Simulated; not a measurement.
Three rocksalt compounds, relaxed with r2SCAN in a PAW code. Spin-unpolarised throughout; all numbers are computed.

```
compound  a (Å)
    LaAs  6.204
    LaSb  6.563
    SnTe  6.379
```

Task: What is the misfit strain of a coherent LaAs film on SnTe?

Result: ε∥ = (a_sub − a_film)/a_film = (6.379 − 6.204)/6.204 = +2.82 %: the film is in tension in the plane. At this size it stays coherent only while very thin.

Task: By Vegard's law, which share x of LaSb in (LaAs)₁₋ₓ(LaSb)ₓ matches the substrate?

Result: (1 − x) × 6.204 + x × 6.563 = 6.379 gives x = (6.379 − 6.204)/(6.563 − 6.204) = 0.487.

Cost: 12 timed runs behind this needed 0.84 to 11 s of wall time each (median 2.9 s), on 2 to 4 threads of Arm Neoverse N1 or Intel Xeon Platinum 8581C (Emerald Rapids), where recorded. Some shared hosts; development build.
